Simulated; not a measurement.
# What a trial cell of MgCd3Se4 relaxes into

Theory: DFT PBE, scalar-relativistic, plane waves, PAW. Cutoff 420 eV, Gaussian smearing, Γ-centred meshes. Cell and atoms relax first on a coarse mesh, the cell is then made exact in the group found at 0.06 to 0.08 Å, and last on a converged mesh; the steps can't lower the symmetry of their start. No spin polarisation.

The guess for MgCd3Se4 was proposed by analogy with related compounds (P-43m, No. 215). Its size is a guess.

Space group P-43m (No. 215). a = 6.030 Å, b = 6.030 Å, c = 6.030 Å, α = 90.00°, β = 90.00°, γ = 90.00°
| atom | site | symmetry | x | y | z |
| --- | --- | --- | --- | --- | --- |
| Mg | 1a | -43m | 0.0000 | 0.0000 | 0.0000 |
| Cd | 3c | -42.m | 0.5000 | 0.0000 | 0.5000 |
| Se | 4e | .3m | 0.7500 | 0.7500 | 0.2500 |

The zero of energy is the elements' standard structures at the same level; no fitted shifts are applied.

Q: What does it relax into?

A: The symmetry stays P-43m (No. 215). The volume per atom grows by 5.8 %, from 27.4 to 29.0 Å³. The shortest distance goes from 2.61 Å (Cd–Se and Mg–Se) to 2.60 Å (Mg–Se). Conventional cell: a = 6.144 Å. Mg has 4 Se at 2.60 Å; around Cd lie 4 Se at 2.68 Å; Se has 1 Mg at 2.60 Å and 3 Cd at 2.68 Å.

Space group P-43m (No. 215). a = 6.144 Å, b = 6.144 Å, c = 6.144 Å, α = 90.00°, β = 90.00°, γ = 90.00°
| atom | site | symmetry | x | y | z |
| --- | --- | --- | --- | --- | --- |
| Mg | 1a | -43m | 0.0000 | 0.0000 | 0.0000 |
| Cd | 3c | -42.m | 0.5000 | 0.0000 | 0.5000 |
| Se | 4e | .3m | 0.7554 | 0.7554 | 0.2446 |

Q: Give its energy and gap.

A: The energy over the elements is −0.786 eV/atom and the gap on the 6×6×6 mesh of the 8-atom cell is 0.99 eV.

Whether it is stable depends on the other phases of the system, which aren't compared here.

The last run used Gaussian smearing of 0.02 eV. Kohn–Sham gaps at this level usually fall short of measured ones. The reference form of Se is held partly by dispersion forces, which this level lacks. A structure relaxed within its symmetry needn't be a true minimum.

Timing: of two of the runs behind this (PBE cell relaxation; inputs of 8 atoms), the shorter needed 22 s of wall time and the longer 2.9 min, on one thread of Arm Neoverse V1. Launch command: `dft run input.yaml --threads 1 --pin off --max-ram 2560MiB --backend cpu --events-out ev --progress --plain --runs-dir out`. The hosts were shared, and the program was a development build.
